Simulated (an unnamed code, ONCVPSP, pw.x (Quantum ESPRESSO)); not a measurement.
**From atom to crystal: ONCV potential for chromium (Cr)**

```
Element                 : Cr (Z = 24)
Generator               : ONCVPSP 4.0.1.1 (patched build)
Type                    : optimised norm-conserving Vanderbilt (ONCV)
Functional              : PBE
Relativity              : scalar-relativistic
Frozen core             : [Ar]
Valence charge          : 6
Reference configuration : 3d5 4s1
Partial waves           : 4s: rc 2.65 bohr, ncon 3, nbas 6, qcut 2.6 1/bohr, 2 projectors, debl 3.8 Ha; p scattering state at 0.22 Ha: rc 2.85 bohr, ncon 4, nbas 8, qcut 2.6 1/bohr, 2 projectors, debl 0.4 Ha; 3d: rc 1.66 bohr, ncon 4, nbas 9, qcut 10.2 1/bohr, 2 projectors, debl 3.8 Ha; f scattering state at 0.43 Ha: rc 2.85 bohr, ncon 3, nbas 6, qcut 4.3 1/bohr, 1 projector
Local potential         : polynomial inside 1.20 bohr (lpopt 5, dvloc0 2 Ha)
Core correction         : Teter function, fcfact 2.25, rcfact 1.4
```

In the p channel the program set the typed energies aside and used 0.050, 0.450 Ha.

Crystal test: bcc Cr in pw.x 7.5, no spin, 16³ k-points, Fermi–Dirac smearing 0.01 Ry, cutoffs 100/400 Ry. The reference is all-electron LAPW (unnamed code) with the same functional, mesh and smearing; V0 and B0 come from Birch–Murnaghan fits to the pressures at five volumes. Errors are pseudo minus all-electron; Δ is the rms difference of the E(V) curves that follow from these fits, minima aligned, over ±6 % about the mean V0. Mesh and smearing are coarse, so the numbers serve the comparison and aren't converged zero-temperature values; the lattice is a test structure that the element need not adopt. Spin polarisation and strong correlation are left out, which matters for this element.

```json
{"V (Å³/atom)": "10.998", "P all-electron (GPa)": "14.15", "P pseudo (GPa)": "9.89"}
{"V (Å³/atom)": "11.288", "P all-electron (GPa)": "6.38", "P pseudo (GPa)": "3.03"}
{"V (Å³/atom)": "11.577", "P all-electron (GPa)": "-0.44", "P pseudo (GPa)": "-3.01"}
{"V (Å³/atom)": "11.866", "P all-electron (GPa)": "-6.41", "P pseudo (GPa)": "-8.33"}
{"V (Å³/atom)": "12.156", "P all-electron (GPa)": "-11.64", "P pseudo (GPa)": "-12.98"}
```

All-electron: a0 = 2.849 Å (V0 = 11.56 Å³/atom), B0 = 256.7 GPa.

Pseudopotential: mean pressure error (GPa): -2.68; a0 (Å): 2.838; a0 error (%): -0.37; B0 error (%): -7.0; Δ (meV/atom): 7.3. The largest radius (2.85 bohr) exceeds half the bond length (2.33 bohr), so the spheres overlap, which is one possible source of error among others. The generator flags a localised state at positive energy (p at 44 eV). Atomic configuration tests: 1 of 4 tests not solved or not reliable.

Task: At the middle volume, how do free energy and pressure move when the wave cutoff is lowered (ecutrho kept at four times it)?

Result:

| cutoff (Ry) | shift of F (meV/atom) | shift of P (GPa) |
| --- | --- | --- |
| 45 | +6724.6 | -286.34 |
| 60 | +1058.9 | -86.18 |
| 80 | +28.3 | -4.71 |

The run at the middle volume (145 k-points, 10 iterations) took about 46 s on one core of a shared host (Neoverse-N1, 64 threads, 124 GiB, load 55).
